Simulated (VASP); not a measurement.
**From an unnamed-code input to VASP: SiGe (distorted rocksalt)**

Unnamed-code input

```yaml
crystal:
  lattice:
    - [-0.0017, 2.5446, 2.7579]
    - [2.6583, 0.0168, 2.7394]
    - [2.6501, 2.5179, 0.025]
  atoms:
    - { symbol: Ge, position: [0.0028, 0.987, 0.0064] }
    - { symbol: Si, position: [0.5058, 0.4946, 0.4943] }
kpoints:
  mp_grid: { grid: [8, 8, 8] }
hamiltonian:
  xc: pbesol
scf:
  occupations: { method: fermi_dirac, width: 0.02 }
  n_extra_bands: 4
output:
  forces: true
  stress: true
  eigenvalues: true
```

Q: Write VASP inputs for this cell and level of theory.

A: 

INCAR

```
LCHARG = .FALSE.
LREAL = .FALSE.
NBANDS = 16
EDIFF = 1E-7
ISMEAR = -1
GGA = PS
LWAVE = .FALSE.
ISIF = 2
IBRION = -1
NELM = 120
SIGMA = 0.02
NSW = 0
PREC = Accurate
ENCUT = 520
LASPH = .TRUE.
```

KPOINTS

```
KPOINTS created by Atomic Simulation Environment
0
Gamma
8 8 8
0 0 0
```

POSCAR

```
Ge Si
 1.0000000000000000
    -0.0017000000000000    2.5446000000000000    2.7578999999999998
     2.6583000000000001    0.0168000000000000    2.7393999999999998
     2.6501000000000001    2.5179000000000000    0.0250000000000000
 Ge  Si
   1   1
Cartesian
  2.6406979800000001  0.0398210400000000  2.7116699199999998
  2.6238797500000000  2.5399659300000001  2.7622105599999998
```

VASP ran with the recommended PBE PAW datasets (18 valence electrons in the cell). Other inputs would serve too.

|  | unnamed code | VASP |
| --- | --- | --- |
| gap between bands v and c on the k mesh | -4.19 eV (bands overlap: a metal) | -4.19 eV (bands overlap: a metal) |
| least direct gap on the k mesh | 0.03 eV | 0.03 eV |
| pressure | -3.8 GPa | -3.8 GPa |
| largest force | 0.13 eV/Å | 0.13 eV/Å |

Each program uses its own PAW datasets. VASP's cell holds 18 valence electrons and the unnamed code's 18. The unnamed code's stress includes a Pulay correction; VASP's doesn't.

Cost: the PBEsol single point behind this (2 atoms in its input) needed 2 min of wall time on one MPI rank of Intel Xeon Platinum 8488C. Command: `mpirun -np 1 vasp_std`. The host was shared with other jobs.
